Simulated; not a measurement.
Level of theory: DFT PBE, scalar-relativistic, plane waves, PAW. Several structures of SiTe₇ from a search were relaxed, and the powder pattern of one of them was computed from 10° to 70° in 2θ (λ = 1.5406 Å).

Cu Kα1 powder pattern (kinematic, no thermal factors).
```tsv
2θ (°)	relative intensity
13.92	7
19.29	4
20.18	2
24.60	1
28.06	100
30.88	2
32.02	3
33.21	1
34.81	2
35.33	2
39.16	39
41.02	34
42.65	2
43.52	1
44.44	2
47.26	8
50.43	18
52.96	1
54.86	1
58.01	12
60.66	2
64.33	17
66.95	14
69.71	7
```

Question: Which structure gives it?
A.

Space group R3m:H (No. 160). a = 8.795 Å, b = 8.795 Å, c = 11.530 Å, α = 90.00°, β = 90.00°, γ = 120.00°
```tsv
atom	site	symmetry	x	y	z
Si	3a	3m	0.3333	0.6667	0.6442
Te	9b	.m	0.1538	0.3076	0.8529
Te	9b	.m	0.5007	0.4993	0.0129
Te	3a	3m	0.3333	0.6667	0.1785
```

B.

Space group P4mm (No. 99). a = 8.040 Å, b = 8.040 Å, c = 4.759 Å, α = 90.00°, β = 90.00°, γ = 90.00°
| atom | site | symmetry | x | y | z |
| --- | --- | --- | --- | --- | --- |
| Si | 1a | 4mm | 0.0000 | 0.0000 | 0.4448 |
| Te | 4d | ..m | 0.2401 | 0.2401 | 0.4487 |
| Te | 1b | 4mm | 0.5000 | 0.5000 | 0.6635 |
| Te | 2c | 2mm. | 0.5000 | 0.0000 | 0.6437 |

C.

Space group P-3m1 (No. 164). a = 4.130 Å, b = 4.130 Å, c = 16.177 Å, α = 90.00°, β = 90.00°, γ = 120.00°
| atom | site | symmetry | x | y | z |
| --- | --- | --- | --- | --- | --- |
| Si | 1a | -3m. | 0.0000 | 0.0000 | 0.0000 |
| Te | 2d | 3m. | 0.6667 | 0.3333 | 0.9042 |
| Te | 2d | 3m. | 0.6667 | 0.3333 | 0.2437 |
| Te | 2d | 3m. | 0.3333 | 0.6667 | 0.3692 |
| Te | 1b | -3m. | 0.0000 | 0.0000 | 0.5000 |

Answer: A. Its strongest line, at 2θ = 28.06°, has d = λ/(2 sin θ) = 3.178 Å and is the (2 0 2) reflection of the conventional R3m cell with a = 8.795 Å, c = 11.530 Å. The others have their strongest lines at 18.6° (P4mm); 30.0° (P-3m1). In energy it is the lowest of those shown, level with the next within the noise.

These are computed cells and needn't be stable.

Time and hardware: 3 of the runs behind this (PBE cell relaxation; inputs of 8 atoms) took 3.2 to 11 min of wall time each, on one thread of Intel Xeon Platinum 8259CL (Skylake/Cascade Lake). Launch command: `dft run input.yaml --threads 1 --pin off --max-ram 2560MiB --backend cpu --events-out ev --progress --plain --runs-dir out`. The hosts were shared with other jobs. The program was a development build.
